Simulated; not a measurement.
input.yaml

```yaml
crystal:
  lattice:
    - [3.833720607, 0.0, 0.0]
    - [-1.9168603035, 3.3200994367, 0.0]
    - [0.0, 0.0, 2.4247889107]
  atoms:
    - { symbol: Mn, position: [1.0, 0.0, 0.0], spin: 3.0 }
    - { symbol: Mn, position: [0.3333333333, 0.6666666667, 0.5], spin: 3.0 }
    - { symbol: Mn, position: [0.6666666667, 0.3333333333, 0.5], spin: 3.0 }
hamiltonian:
  xc: blyp
  pseudopotentials:
    kind: paw
    paw:
      Mn: "pseudopotentials/Mn.paw"
basis:
  ecutwfc: 420
  fft_grid_basis: typed
kpoints:
  mp_grid: { grid: [10, 10, 14], shift: [0, 0, 0] }
magnetization:
  spin_polarized: true
scf:
  occupations: { method: fermi_dirac, width: 0.05 }
  lower_state_search: "off"
output:
  stress: true
  write_density: true
  write_potential: true
  elf: true
  volumetric_format: npy
```

Output

```
Engine: dft, aarch64-unknown-linux-gnu
Pseudopotentials: kind: paw
Pseudopotential: Mn, paw, valence charge 15, recommended cutoff 420 eV (normal) 
Functional definition: BLYP
  parameter beta = 0.0042
  parameter a = 0.04918
  parameter b = 0.132
  parameter c = 0.2533
  parameter d = 0.349
  exchange = b88_x(beta = beta)
  correlation = lyp_c(a = a, b = b, c = c, d = d)
Crystal: 3 atoms, lattice volume = 30.864 Å³
Basis set: ecut = 420 eV, 609 PW (Γ), exchange–correlation on 54×54×36 points (8 copies of the dense FFT grid, shifted against one another)
Bands: 33, of which v1, the nominal top of the filled ones, is band 23 counted from 1 (22 counted from 0)
Symmetry: 24 space group operations
Space group: P6/mmm (ITA 191), of the structure as read, at distance tolerance 3.1e-5 Å
Magnetic group: BNS 191.233 (UNI 1463), of the structure as read, at distance tolerance 3.1e-5 Å
k-points: 112 of 1400
Non-local potential: Mn, projectors of the file, l = 0: 3, l = 1: 2, l = 2: 3, l = 3: 1
PAW form: soft (Blöchl's): semilocal exchange-correlation on the pseudo side does not see the compensation charge
PAW frozen core: Mn, regenerated for the run's functional, and the local potential with it (the file was generated under x = pbe(κ = 0.804, μ = 0.2195149727645171), c = pbe(β = 0.06672455060314922))
PAW one-centre angular grid: Mn, 590 points (default); XC on 64 Gauss nodes
Initial density: superposition of atomic densities (chi_scale 0.1, normalization cell)
Starting moments: Σ|m| = 9 μB on 3 of 3 sites
Initial wavefunctions: pseudopotential atomic-orbital guess
Functional: x = b88, c = lyp
SCF iter   1: F=—  HF=-11715.774426 eV  |F-HF|=—  |Δ(HF+E_count)|=         —  Δρ=1.54e-1 (↑1.54e-1 ↓1.01e-1)  dr2=1.82e0  dr2_m=4.31e0  M=5.129 μB ∫|m|=5.149 μB  β_m=0.30  ethr=3.10e-3  ⟨swp⟩=4.4  Hψ=24036  notcnv=0  defer=2
Mixer restart at iter 1: flushing history
spin-set hold released at iteration 1 (the charge has settled, or the pull on large starting moments outlasts its swing): the magnetisation degrees of freedom join the quasi-Newton model from the next iteration; the mixer history was flushed
...
SCF 1 converged in 20 iterations: F = -11717.783764 eV  dr2 = 3.87e-11
SCF converged after 20 iterations
Magnetization: -0.0000 μB (22.5000 up, 22.5000 down)
Absolute magnetization: 0.0000 μB (∫|ρ↑−ρ↓|, with the PAW one-centre terms)
Spin contamination: 0.0000 ħ² per cell (⟨S²⟩ above its minimum at these occupations)
Per-site moments (μB) at R_I (Å): [(-9.198845785454527e-6, 1.00022542566375), (2.938364719378573e-6, 0.9130273450889109), (2.938364719195371e-6, 0.9130273450889109)]
Free energy (F): -11717.783764 eV
Harris-Foulkes:  -11717.783764 eV  (|F-HF|=2.18e-11)
Internal energy: -11717.759263 eV  (E = F + TS)
E sigma→0 (E₀):  -11717.771514 eV
Entropy (-TS):   -0.024501 eV (-8.167 meV/atom)
Fermi energy:    21.775457 eV
--- Per-component energies (eV) ---
  E_band       = -401.646823
  E_kinetic    = 934.125296
  E_local      = -4591.006220  (includes V_loc(G=0)·N_el)
  E_nonlocal   = 710.268381
  E_hartree    = 1932.593187
  E_xc         = -343.479830
  E_vxc        = -439.374400  (∫ρ·V_xc dr)
  E_paw        = -3920.440892  (= ΣΔE_a)
  E_vpaw       = -880.845846  (= ΣTr[D̂ρ^β])
  E_aug_tail   = -0.000027  (compensation charges beyond the density's cutoff)
  E_ewald      = -6439.856303
  E_core_change = 0.037147  (= ΣΔE_core)
  E_smearing   = -0.024501  (= −TS)
  E_closure    = 0.000000  (closes the sum)
  Σ components = -11717.783764   (vs F -11717.783764, Δ=0.00e0)
--- Stress (GPa, compression-positive) ---
       25.511444      -0.000000      -0.000000
        0.000000      25.511444       0.000000
       -0.000000       0.000000      23.073633
  P = ⅓ Tr σ = 24.6988 GPa (246.988 kbar)
--- Band table (eV; the first three rows and the last of 224) ---
  k-point 0 ↑: bands = ["-57.3261", "-57.0261", "-56.9796", "-26.4201", "-26.4201", "-26.0119", "-26.0119", "-25.8798", "-25.6612", "-25.5943", "-25.5142", "-25.5142", "13.5481", "17.5509", "19.5462", "19.5462", "19.5475", "19.5475", "20.0182", "20.6383", "21.1978", "21.1978", "21.6348", "21.6348", "21.7518", "21.7518", "23.8761", "23.8761", "31.1138", "31.1138", "31.1243", "31.1243", "34.0574"]
  k-point 1 ↑: bands = ["-57.3215", "-57.0230", "-56.9774", "-26.4168", "-26.4168", "-26.0038", "-26.0038", "-25.9039", "-25.6845", "-25.6219", "-25.5174", "-25.5174", "13.6997", "17.6594", "19.4160", "19.4160", "19.4556", "19.4556", "20.1879", "20.7505", "21.0660", "21.0660", "21.7558", "21.7558", "21.8616", "21.8616", "23.8344", "23.8344", "31.2487", "31.2487", "31.2642", "31.2642", "34.0558"]
  k-point 2 ↑: bands = ["-57.3085", "-57.0142", "-56.9713", "-26.4076", "-26.4076", "-25.9803", "-25.9803", "-25.9710", "-25.7496", "-25.6991", "-25.5273", "-25.5273", "14.1414", "17.9588", "19.0677", "19.0677", "19.2170", "19.2170", "20.6792", "20.9499", "20.9499", "21.0840", "21.7404", "21.7404", "22.2287", "22.2287", "23.7414", "23.7414", "31.6058", "31.6058", "31.6929", "31.6929", "33.9432"]
  k-point 111 ↓: bands = ["-57.1143", "-57.0801", "-56.9370", "-26.5717", "-26.3171", "-26.2687", "-26.0554", "-26.0376", "-25.9240", "-25.7415", "-25.7218", "-25.5443", "17.0167", "18.2907", "18.7514", "18.8069", "18.8542", "19.0849", "20.1965", "20.7947", "21.0083", "21.1522", "22.2547", "23.5561", "23.7363", "23.9491", "24.1312", "25.1579", "27.0767", "28.3999", "31.1247", "31.3465", "32.1661"]
```

Timing: the BLYP equation of state behind this (3 atoms in its input) needed 20 s (wall time) on 2 threads of Arm Neoverse V1. The host was shared, and the program was a development build.
